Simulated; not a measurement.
MgSe in the zincblende structure, relaxed with r2SCAN in a plane-wave code. Space group F-43m (No. 216), cubic; conventional cell a = 5.947 Å, 26.29 Å³ an atom. Mg has 4 Se at 2.58 Å; Se has 4 Mg at 2.58 Å.

The axes x, y and z are those of this cell:
```
CELL_PARAMETERS angstrom
0.00000 2.97354 2.97354
2.97354 0.00000 2.97354
2.97354 2.97354 0.00000
ATOMIC_POSITIONS crystal
Mg 0.00000 0.00000 0.00000
Se 0.25000 0.25000 0.25000
```

Unstrained: The PBE gap is direct at Γ: 2.647 eV. With r2SCAN the gap is 3.334 eV and direct, at Γ. With HSE06 the gap is 3.620 eV and direct, at Γ. Meshes: PBE 8×8×8, r2SCAN 8×8×8, HSE06 6×6×6. Strains are changes of length per length, and xy shears are angles. After each strain the atoms were relaxed again with r2SCAN within the symmetry that the strain leaves, so tilts or polar shifts that break it weren't tested; points keep the names that they have in the unstrained zone. The cell comes from a prototype generator: it can be a known phase or a hypothetical one. Spin polarisation is off.

Task: Estimate what epitaxial +1.5 % in the xy plane, free normal strain -2.12 % does to the gap.

Result: PBE: the gap goes from 2.647 to 2.543 eV (-0.104 eV); with r2SCAN the top three valence levels at Γ, degenerate before, become 1+2 from the top over 95 meV. r2SCAN: the gap goes from 3.334 to 3.226 eV (-0.108 eV). HSE06: the gap goes from 3.620 to 3.511 eV (-0.109 eV). The r2SCAN energy rises by 1.7 meV an atom.

Task: Apply xy shear, engineering strain (angle) -1.0 %. How far does the gap move, against the unstrained cell?

Result: PBE: the gap goes from 2.647 to 2.616 eV (-0.031 eV); with r2SCAN the top three valence levels at Γ, degenerate before, become 1+1+1 from the top over 61 meV. r2SCAN: the gap goes from 3.334 to 3.302 eV (-0.032 eV). HSE06: the gap goes from 3.620 to 3.588 eV (-0.032 eV). The r2SCAN energy rises by 0.2 meV an atom.

Task: One strain changed the r2SCAN stress by xx -1.04, yy -1.04, zz +0.01 GPa (compression positive) and the gap by -0.170 eV (PBE), -0.177 eV (r2SCAN), -0.179 eV (HSE06). Which kind of strain was it, and roughly how large?

Result: Epitaxial +2.5 % in the xy plane, free normal strain -3.61 %. The pattern of the stress gives the kind; the size needs the stiffness, so it is an estimate.

Task: One strain changed the r2SCAN stress by xx -0.72, yy -0.72, zz -0.72 GPa (compression positive) and the gap by -0.065 eV (PBE), -0.070 eV (r2SCAN), -0.070 eV (HSE06). Which kind of strain was it, and roughly how large?

Result: Isotropic +0.5 % on every length. The pattern of the stress gives the kind; the size needs the stiffness, so it is an estimate.

Task: Apply isotropic +3.0 % on every length. How far does the gap move, against the unstrained cell?

Result: PBE: the gap goes from 2.647 to 2.278 eV (-0.369 eV). r2SCAN: the gap goes from 3.334 to 2.935 eV (-0.399 eV). HSE06: the gap goes from 3.620 to 3.215 eV (-0.405 eV). The r2SCAN energy rises by 30.2 meV an atom.

Spin-orbit coupling is left out.

The meshes of the hybrids are coarse, so their gaps aren't converged to the digits shown.

The splittings at Γ are without spin-orbit coupling, which regroups them where it is of like size or larger.

Wall-clock times with 2 atoms in the input: PBE single point (6 runs), 1.2 to 2.8 s each; r2SCAN single point (6 runs), 2.6 to 6.7 s each; HSE06 single point (6 runs), 30 to 55 s each. They ran on 4 threads of Arm Neoverse V1. Launch command: `dft run input.yaml --threads 4 --pin off --max-ram 4608MiB --backend cpu --events-out ev --progress --plain --runs-dir out`. The times give a sense of scale, and aren't a controlled comparison. The hosts were shared, so the times are rough. The program was a development build.
